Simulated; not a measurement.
## Rolling up GeSe: bending stiffness from tube energies

Method: DFT PBEsol, scalar-relativistic, plane waves, PAW.

Cutoff 420 eV, Γ-centred meshes of like density (1×1×13 for the 20-atom cell), Gaussian smearing of 0.05 eV, energies at zero smearing and 0 K, each start's symmetry kept, no spin polarisation.

Tubes are rolled from the relaxed GeSe monolayer (P3m1, bond 2.53 Å, gap on the mesh 2.21 eV), with Ge inside where it is buckled; atoms and period are relaxed, and energies count from the flat sheet.

The flat sheet has 5.57 Å² an atom. The widest tube, (5,5), ends at a mean diameter of 9.63 Å and 16.7 meV/atom over the sheet.

**Question.** Take the bending stiffness from it and predict the energy of (6,0) (diameter 7.24 Å).

**Answer.** A thin elastic sheet bent to radius ρ stores D/2ρ² per area, so E = 2DS/d² per atom. The widest tube gives D = E d²/2S = 0.0167 × 9.63² / (2 × 5.57) = 0.14 eV. Then
```csv
tube,d (Å),2DS/d² (meV/atom),computed (meV/atom),gap on mesh (eV)
"(5,5)",9.63,16.7,16.7,2.11
"(6,0)",7.24,29.6,110.6,1.00
```

The computed energies fall as d^-6.6. With the diameters of the rolled, unrelaxed sheet (9.89, 6.85 Å) the law would give 34.9 meV/atom, so the choice of diameter matters in narrow tubes. The largest miss lies above the law: at such curvature the response needn't stay quadratic (angles close, bonds can rehybridise), and chirality can matter too. The sheet's two faces differ, so the energy also has a term linear in 1/d, which this D absorbs. The flat sheet's gap on its mesh is 2.21 eV.

The gap is read on a mesh, which can miss the band edges, so it can be too wide.

Cost: 2 runs of about 58 core-minutes in all, on Arm Neoverse V2 (shared hosts).

The (6,0) tube costs nearly four times what the elastic law predicts, so 0.14 eV is an effective value for one tube rather than the sheet's intrinsic bending stiffness. If the sheet favours curvature with Ge inside, the linear term lowers the energy of the wide tube relatively more. The fitted stiffness is then too small, and the energy rises faster than quadratically even without anharmonicity.

Relaxation points to a further contribution: (5,5) contracts from its rolled diameter, whereas (6,0) expands from 6.85 to 7.24 Å. This suggests crowding on the inner wall, where the lone pairs of three-coordinate Ge(II) are pushed together. Their repulsion would raise the energy and probably the occupied states too, while curvature-induced mixing of antibonding states could lower the conduction band. Either would fit the fall in gap from 2.11 to 1.00 eV. Since diameter and chirality change together, the two tubes establish neither a general scaling exponent nor a purely diameter-driven gap closure.
